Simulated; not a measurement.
input.yaml

```yaml
crystal:
  lattice:
    - [3.1352339756, 0.0, 0.0]
    - [-1.5676169878, 2.7151922696, 0.0]
    - [0.0, 0.0, 3.0985556076]
  atoms:
    - { symbol: P, position: [0.3333333333, 0.6666666667, 0.25] }
    - { symbol: P, position: [0.6666666667, 0.3333333333, 0.75] }
hamiltonian:
  xc: lda
  pseudopotentials:
    kind: paw
    paw:
      P: "pseudopotentials/P.paw"
basis:
  ecutwfc: 420
  fft_grid_basis: typed
kpoints:
  mp_grid: { grid: [13, 13, 11], shift: [0, 0, 0] }
magnetization:
  spin_polarized: false
scf:
  occupations: { method: fermi_dirac, width: 0.1 }
  lower_state_search: "off"
output:
  stress: true
```

Output

```
Warning: the record states the generating functional pbe (its physics header spells it `PBE`), which answers neither for hamiltonian.xc's functional nor for the lda family's — results may be inconsistent (PPs are generated against a specific XC)
Engine: dft, aarch64-unknown-linux-gnu
Pseudopotentials: kind: paw
Pseudopotential: P, paw, valence charge 5, recommended cutoff 420 eV (normal) 
Functional definition: SPW92
  exchange = slater_x
  correlation = pw_c
Crystal: 2 atoms, lattice volume = 26.377 Å³
Basis set: ecut = 420 eV, 527 PW (Γ)
Bands: 9, of which v1, the nominal top of the filled ones, is band 5 counted from 1 (4 counted from 0)
Symmetry: 24 space group operations
Space group: P63/mmc (ITA 194), of the structure as read, at distance tolerance 3.0e-5 Å
k-points: 126 of 1859
Non-local potential: P, projectors of the file, l = 0: 2, l = 1: 2, l = 2: 2
PAW form: soft (Blöchl's): semilocal exchange-correlation on the pseudo side does not see the compensation charge
PAW frozen core: P, regenerated for the run's functional, and the local potential with it (the file was generated under x = pbe(κ = 0.804, μ = 0.2195149727645171), c = pbe(β = 0.06672455060314922))
PAW one-centre angular grid: P, 110 points (default); XC on 64 Gauss nodes
Initial density: superposition of atomic densities (neutral atoms: chi_scale 0, normalization atom), corrected by the library's trained network
Initial wavefunctions: pseudopotential atomic-orbital guess
Functional: x = slater, c = lda
SCF iter   1: F=—  HF=-1451.309902 eV  |F-HF|=—  |Δ(HF+E_count)|=         —  Δρ=5.57e-3  dr2=4.68e-3  ethr=1.77e-3  ⟨swp⟩=5.2  Hψ=8715  notcnv=0
SCF iter   2: F=—  HF=-1451.309057 eV  |F-HF|=—  |Δ(HF+E_count)|=   8.45e-4  Δρ=3.20e-3  dr2=1.67e-3  ethr=4.68e-5  ⟨swp⟩=1.2  Hψ=2190  notcnv=0
SCF iter   3: F=—  HF=-1451.308710 eV  |F-HF|=—  |Δ(HF+E_count)|=   3.47e-4  Δρ=2.07e-4  dr2=5.65e-6  ethr=1.67e-5  ⟨swp⟩=2.8  Hψ=1787  notcnv=0
SCF iter   4: F=—  HF=-1451.308706 eV  |F-HF|=—  |Δ(HF+E_count)|=   3.84e-6  Δρ=4.05e-5  dr2=1.84e-7  ethr=5.65e-8  ⟨swp⟩=2.1  Hψ=1757  notcnv=0
iter 5 did not close the SCF: its close was put off for the readings that it lacked (scf_convergence_deferred on its scf_iter line)
SCF iter   5: F=-1451.308706 eV  HF=-1451.308706 eV  |F-HF|=3.74e-8  |Δ(HF+E_count)|=   1.06e-7  Δρ=1.34e-5  dr2=2.08e-8  ethr=1.84e-9  ⟨swp⟩=1.0  Hψ=1143  notcnv=0
SCF iter   6: F=-1451.308706 eV  HF=-1451.308706 eV  |F-HF|=2.42e-9  |Δ(HF+E_count)|=   3.40e-8  Δρ=2.65e-6  dr2=1.13e-9  ethr=2.08e-10  ⟨swp⟩=2.0  Hψ=3441  notcnv=0
SCF 1 converged in 6 iterations: F = -1451.308706 eV  dr2 = 1.13e-9
SCF converged after 6 iterations
Free energy (F): -1451.308706 eV
Harris-Foulkes:  -1451.308706 eV  (|F-HF|=2.42e-9)
Internal energy: -1451.284985 eV  (E = F + TS)
E sigma→0 (E₀):  -1451.296845 eV
Entropy (-TS):   -0.023721 eV (-11.861 meV/atom)
Fermi energy:    12.542961 eV
--- Per-component energies (eV) ---
  E_band       = 53.660650
  E_kinetic    = 148.596904
  E_local      = -42.528688  (includes V_loc(G=0)·N_el)
  E_nonlocal   = 69.875263
  E_hartree    = 10.285809
  E_xc         = -125.827893
  E_vxc        = -126.322663  (∫ρ·V_xc dr)
  E_paw        = -1079.988507  (= ΣΔE_a)
  E_vpaw       = -16.531592  (= ΣTr[D̂ρ^β])
  E_aug_tail   = 0.000007  (compensation charges beyond the density's cutoff)
  E_ewald      = -431.932584
  E_core_change = 0.234703  (= ΣΔE_core)
  E_smearing   = -0.023721  (= −TS)
  E_closure    = 0.000000  (closes the sum)
  Σ components = -1451.308706   (vs F -1451.308706, Δ=0.00e0)
--- Stress (GPa, compression-positive) ---
       10.033101      -0.000000       0.000000
       -0.000000      10.033101       0.000000
        0.000000       0.000000      12.512396
  P = ⅓ Tr σ = 10.8595 GPa (108.595 kbar)
```

Timing: the run behind this (2 atoms in its input) needed 1 s of wall time on 2 threads (processor not recorded). The program was a development build.
